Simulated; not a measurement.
A relaxation computed with an electronic-structure code, from input to last step.

```yaml
crystal:
  lattice:
    - [4.996891311, 0.0, 0.0]
    - [0.0, 4.996891311, 0.0]
    - [0.0, 0.0, 4.996891311]
  atoms:
    - { symbol: Mo, position: [0.0, 0.5, 0.25] }
    - { symbol: Mo, position: [0.0, 0.5, 0.75] }
    - { symbol: Mo, position: [0.25, 0.0, 0.5] }
    - { symbol: Mo, position: [0.75, 0.0, 0.5] }
    - { symbol: Mo, position: [0.5, 0.75, 0.0] }
    - { symbol: Mo, position: [0.5, 0.25, 0.0] }
    - { symbol: W, position: [0.0, 0.0, 0.0] }
    - { symbol: W, position: [0.5, 0.5, 0.5] }
basis:
  ecutwfc: 420
kpoints:
  mp_grid: { grid: [4, 4, 4] }
hamiltonian:
  xc: pbe
scf:
  occupations: { method: gaussian, width: 0.1 }
  lower_state_search: "off"
output:
  forces: true
  stress: true
  eigenvalues: true
relax:
  adjacent_minimum: "off"
  f_tol: 0.04
  max_steps: 70
  cell: { stress_tol: 0.4 }
```

```bash
dft run input.yaml --threads 1 --pin off --max-ram 2560MiB --backend cpu --events-out ev --progress --plain --runs-dir out
```

Level of theory: DFT PBE, scalar-relativistic, plane waves, PAW.

Of 5 frames 5 are shown, positions in Å and forces in eV/Å; the SCF threshold varies from step to step. Steps run on the plane waves of an earlier cell, with a Pulay correction in the pressure. The basis is chosen afresh for the last frame, the zero of the energies, and at times for earlier ones too; energy and pressure step there, also at an unchanged geometry. The mark taken_back stands on steps that the optimiser undid.

```xyz
8
Lattice="4.9969 0.0000 0.0000 0.0000 4.9969 0.0000 0.0000 0.0000 4.9969" Properties=species:S:1:pos:R:3:forces:R:3 pbc="T T T" step=1 free_energy_over_end_meV_per_atom=16.24 pressure_GPa=9.81
Mo    0.0000    2.4984    1.2492    0.0000    0.0000    0.0000
Mo    0.0000    2.4984    3.7477    0.0000    0.0000    0.0000
Mo    1.2492    0.0000    2.4984    0.0000    0.0000    0.0000
Mo    3.7477    0.0000    2.4984    0.0000    0.0000    0.0000
Mo    2.4984    3.7477    0.0000    0.0000    0.0000    0.0000
Mo    2.4984    1.2492    0.0000    0.0000    0.0000    0.0000
W     0.0000    0.0000    0.0000    0.0000    0.0000    0.0000
W     2.4984    2.4984    2.4984    0.0000    0.0000    0.0000
8
Lattice="5.1870 0.0000 0.0000 0.0000 5.1870 0.0000 0.0000 0.0000 5.1870" Properties=species:S:1:pos:R:3:forces:R:3 pbc="T T T" step=2 free_energy_over_end_meV_per_atom=76.57 pressure_GPa=-17.46 taken_back
Mo    0.0000    2.5935    1.2967    0.0000    0.0000    0.0000
Mo    0.0000    2.5935    3.8902    0.0000    0.0000    0.0000
Mo    1.2967    0.0000    2.5935    0.0000    0.0000    0.0000
Mo    3.8902    0.0000    2.5935    0.0000    0.0000    0.0000
Mo    2.5935    3.8902    0.0000    0.0000    0.0000    0.0000
Mo    2.5935    1.2967    0.0000    0.0000    0.0000    0.0000
W     0.0000    0.0000    0.0000    0.0000    0.0000    0.0000
W     2.5935    2.5935    2.5935    0.0000    0.0000    0.0000
8
Lattice="5.0620 0.0000 0.0000 0.0000 5.0620 0.0000 0.0000 0.0000 5.0620" Properties=species:S:1:pos:R:3:forces:R:3 pbc="T T T" step=3 free_energy_over_end_meV_per_atom=0.47 pressure_GPa=-1.16
Mo    0.0000    2.5310    1.2655    0.0000    0.0000    0.0000
Mo    0.0000    2.5310    3.7965    0.0000    0.0000    0.0000
Mo    1.2655    0.0000    2.5310    0.0000    0.0000    0.0000
Mo    3.7965    0.0000    2.5310    0.0000    0.0000    0.0000
Mo    2.5310    3.7965    0.0000    0.0000    0.0000    0.0000
Mo    2.5310    1.2655    0.0000    0.0000    0.0000    0.0000
W     0.0000    0.0000    0.0000    0.0000    0.0000    0.0000
W     2.5310    2.5310    2.5310    0.0000    0.0000    0.0000
8
Lattice="5.0550 0.0000 0.0000 0.0000 5.0550 0.0000 0.0000 0.0000 5.0550" Properties=species:S:1:pos:R:3:forces:R:3 pbc="T T T" step=4 free_energy_over_end_meV_per_atom=0.18 pressure_GPa=-0.06
Mo    0.0000    2.5275    1.2637    0.0000    0.0000    0.0000
Mo    0.0000    2.5275    3.7912    0.0000    0.0000    0.0000
Mo    1.2637    0.0000    2.5275    0.0000    0.0000    0.0000
Mo    3.7912    0.0000    2.5275    0.0000    0.0000    0.0000
Mo    2.5275    3.7912    0.0000    0.0000    0.0000    0.0000
Mo    2.5275    1.2637    0.0000    0.0000    0.0000    0.0000
W     0.0000    0.0000    0.0000    0.0000    0.0000    0.0000
W     2.5275    2.5275    2.5275    0.0000    0.0000    0.0000
8
Lattice="5.0550 0.0000 0.0000 0.0000 5.0550 0.0000 0.0000 0.0000 5.0550" Properties=species:S:1:pos:R:3:forces:R:3 pbc="T T T" step=5 free_energy_over_end_meV_per_atom=0.00 pressure_GPa=-0.07
Mo    0.0000    2.5275    1.2637    0.0000    0.0000    0.0000
Mo    0.0000    2.5275    3.7912    0.0000    0.0000    0.0000
Mo    1.2637    0.0000    2.5275    0.0000    0.0000    0.0000
Mo    3.7912    0.0000    2.5275    0.0000    0.0000    0.0000
Mo    2.5275    3.7912    0.0000    0.0000    0.0000    0.0000
Mo    2.5275    1.2637    0.0000    0.0000    0.0000    0.0000
W     0.0000    0.0000    0.0000    0.0000    0.0000    0.0000
W     2.5275    2.5275    2.5275    0.0000    0.0000    0.0000
```

The start puts this composition into another compound's structure type, which needn't suit it. At the end the space group is Pm-3n (tolerance 0.05 Å).

It took 30 s on 1 thread of Arm Neoverse V2, with other jobs on the host, peak memory 0.42 GiB.

The k mesh is coarse. Spin–orbit coupling is left out, which can shift energies with elements as heavy as these.